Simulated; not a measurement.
Ribbons are cut from the relaxed PtSe2 monolayer (P-3m1, bond 2.53 Å, gap on the mesh 1.41 eV); N counts dimer lines (armchair) or zigzag chains, and the edge energy is per length, the mean of both edges over the sheet.

All numbers below come from an electronic-structure code, DFT PBE, scalar-relativistic, plane waves, PAW.

Cutoff 420 eV, Gaussian smearing of 0.05 eV, energies at zero smearing, symmetry of each start kept, no spin polarisation.

```
          start atoms k mesh edge energy (eV/Å) period (Å) gap on the mesh (eV)
  zigzag, N = 4     12  1×1×14               0.291       3.703                  0.10
armchair, N = 5     15   1×1×5               0.363       6.348                  0.06
```

Spin-orbit coupling is left out, which matters for the bands of heavy elements. An odd mesh misses points on the zone edge, so a gap read on it can be too wide.

Gaps under about 0.2 eV rest on few k points and may close between them. Edges run without spin may have a lower magnetic state.

Cost: 3 timed runs behind this (PBE cell relaxation; inputs of 3 to 15 atoms) needed 9.9 s to 1.7 min of wall time each, on 4 threads of Intel Xeon 6975P-C (Granite Rapids). The hosts were shared, so the times are rough. The program was a development build.
